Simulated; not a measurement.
The calculation used an electronic-structure code, DFT PBE, scalar-relativistic, plane waves, PAW. Settings: cutoff 420 eV, Γ-centred meshes spaced at most about 0.3 Å⁻¹, and about 0.25 Å⁻¹ or finer for metals (2π included), Gaussian smearing. No spin polarisation.

Each guess is relaxed in cell and atoms at zero pressure, on a coarse mesh first where it starts far from rest and then on a converged one. The steps can't lower the symmetry of the start, but it can rise. Energies are static (0 K, no zero-point motion).

Two unrelaxed guesses for Ti₃Al₄Ni:

A. (collinear spin from parallel moments)

```
CELL_PARAMETERS angstrom
5.42237 0.00000 0.00000
0.00000 5.42237 0.00000
0.00000 0.00000 3.92237
ATOMIC_POSITIONS crystal
Ti 0.00000 0.00000 0.50000
Ti 0.00000 0.50000 0.50000
Ti 0.50000 0.00000 0.50000
Al 0.75000 0.75000 0.00000
Al 0.75000 0.25000 0.00000
Al 0.25000 0.75000 0.00000
Al 0.25000 0.25000 0.00000
Ni 0.50000 0.50000 0.50000
```

B. (collinear spin from parallel moments)

```
CELL_PARAMETERS angstrom
-3.06635 3.06635 3.06635
3.06635 -3.06635 3.06635
3.06635 3.06635 -3.06635
ATOMIC_POSITIONS crystal
Ti 0.00000 0.50000 0.50000
Ti 0.50000 0.50000 0.00000
Ti 0.50000 0.00000 0.50000
Al 0.50000 0.00000 0.00000
Al 0.00000 0.00000 0.50000
Al 0.50000 0.50000 0.50000
Al 0.00000 0.50000 0.00000
Ni 0.00000 0.00000 0.00000
```

Task: Do they relax into the same structure? If not, which is lower?

Result: No. A ends lower, by 46 meV/atom. A: P4/mmm at 14.4 Å³/atom → P4/mmm at 15.3 Å³/atom; B: Im-3m at 14.4 Å³/atom → Im-3m at 15.3 Å³/atom. Counting all near atoms (those within 1.25 times the shortest distance at each site; a plus sign parts nearer from farther groups), the end of A has Ti 12, Al 12, Ni 8+4 and the end of B has Ti 8+6, Al 8+6, Ni 8+6. End of A. Conventional cell: a = 5.820 Å, c = 3.620 Å. Around Ti on a site of symmetry 4/mmm lie 8 Al at 2.86 Å and 4 Ti at 2.91 Å; around Al lie 2 Ni at 2.63 Å, 2 Al at 2.69 Å, 6 Ti at 2.74–2.86 Å and 2 Al at 3.13 Å; Ni is surrounded by 8 Al at 2.63 Å and 4 Ti at 2.91 Å; 1 more site not described. End of B. Conventional cell: a = 6.249 Å. Ti is surrounded by 8 Al at 2.71 Å, 2 Ni at 3.12 Å and 4 Ti at 3.12 Å; Al is surrounded by 2 Ni at 2.71 Å, 6 Ti at 2.71 Å and 6 Al at 3.12 Å; around Ni lie 8 Al at 2.71 Å and 6 Ti at 3.12 Å.

Ends held by symmetry can be saddle points. Neither end is the lowest form computed: that has space group P4/mmm (No. 123) and lies 92 meV/atom below the better end. Some types were kept out of the candidates beforehand, so the set may lack a known form.
